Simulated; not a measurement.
## Energy ranking of BaAgF3 structures

Computed with an electronic-structure code, DFT PBE, scalar-relativistic, plane waves, PAW. All cells share a 420 eV cutoff and Γ-centred k meshes spaced at most about 0.3 Å⁻¹ (2π included). No spin polarisation.

Formation energies are uncorrected and refer to the elements' standard structures at the same level (F₂ as a molecule).

Temperature and zero-point effects are left out. Only the structures computed here compete, so a lower one can exist. Kohn–Sham gaps at this level usually fall short of measured ones.

Invented guesses were relaxed alike, and ends that match in structure were merged. ΔE counts from the first row. Coordination counts F atoms around Ag and Ba (those within 1.25 times the shortest such distance or 1.15 times the sum of covalent radii, 1.27 where that leaves under three; a plus sign parts nearer from farther groups; the shortest distance is added where it exceeds 1.18 times the sum of covalent radii). The ends were matched against large subsets of the Crystallography Open Database and the Materials Project, so a missing match doesn't prove that a structure is unreported.

```tsv
#	reached from	type and space group	atoms	Å³/atom	coordination	ΔE (meV/atom)	gap on mesh (eV)	in databases
1	a cell proposed by chemical analogy	Cmcm (No. 63)	10	18.4	Ba 8, Ag 2+4	0	2.11	no match
2	HoBiO3 type (R3c)	R3c (No. 161)	10	20.4	Ba 6, Ag 3+3 from 2.4 Å	16	2.13	no match
3	Ba/Ag ordered on a cell of Nd2O3	P3m1 (No. 156)	5	18.7	Ba 8, Ag 4	22	2.24	no match
4	a cell proposed by chemical analogy	Imma (No. 74)	10	19.4	Ba 5+2, Ag 4+2 from 2.4 Å	40	1.61	no match
5	BaCO3 type (R32)	R32 (No. 155)	5	22.5	Ba 6, Ag 3	44	2.58	no match
6	a known structure type	cubic perovskite, Pm-3m (No. 221)	5	19.2	Ba 12 from 3.2 Å, Ag 6	294	0.29	-
```

The lowest: Space group Cmcm (No. 63), orthorhombic, a = 3.851 Å, b = 11.914 Å, c = 8.038 Å. Around Ba lie 8 F at 2.67–2.73 Å and 2 Ag at 3.61 Å; around Ag lie 2 F at 2.30 Å, 4 F at 2.71 Å and 2 Ba at 3.61 Å; F on a site of symmetry m2m is surrounded by 2 Ag at 2.30 Å, 2 Ba at 2.67 Å and 6 F at 3.23–3.37 Å; around F on a site of symmetry m lie 2 Ag at 2.71 Å, 3 Ba at 2.71–2.73 Å and 6 F at 3.06–3.37 Å. Its energy over the elements is −2.649 eV/atom. A negative formation energy is needed for stability but isn't enough: competing phases decide. An observed structure of this formula, if there is one, may be missing.

```cif
data_structure
_symmetry_space_group_name_H-M 'P 1'
_symmetry_Int_Tables_number 1
_cell_length_a 6.2604
_cell_length_b 6.2604
_cell_length_c 8.0385
_cell_angle_alpha 90.000
_cell_angle_beta 90.000
_cell_angle_gamma 144.171
_cell_volume 184.42
loop_
_atom_site_label
_atom_site_type_symbol
_atom_site_fract_x
_atom_site_fract_y
_atom_site_fract_z
_atom_site_occupancy
Ba1 Ba 0.74836 0.25164 0.75000 1
Ba2 Ba 0.25164 0.74836 0.25000 1
Ag1 Ag 0.00000 0.00000 0.50000 1
Ag2 Ag 0.00000 0.00000 0.00000 1
F1 F 0.09309 0.90691 0.75000 1
F2 F 0.90691 0.09309 0.25000 1
F3 F 0.34480 0.65521 0.55977 1
F4 F 0.34480 0.65521 0.94023 1
F5 F 0.65521 0.34480 0.44023 1
F6 F 0.65521 0.34480 0.05977 1
```

The second: Space group R3c (No. 161), trigonal, a = 6.504 Å, c = 16.667 Å. Around Ba lie 6 F at 2.59–2.63 Å and 4 Ag at 3.68–3.86 Å; Ag has 3 F at 2.42 Å, 3 F at 2.65 Å and 4 Ba at 3.68–3.86 Å; F is surrounded by 1 Ag at 2.42 Å, 2 Ba at 2.59–2.63 Å and 1 Ag at 2.65 Å. Counting F atoms around Ag and Ba, the first has Ba 8, Ag 2+4 and the second has Ba 6, Ag 3+3 from 2.4 Å. Cells relaxed within their symmetry can be saddle points. Some candidate types were left out of the draw beforehand, so a known form may be missing.
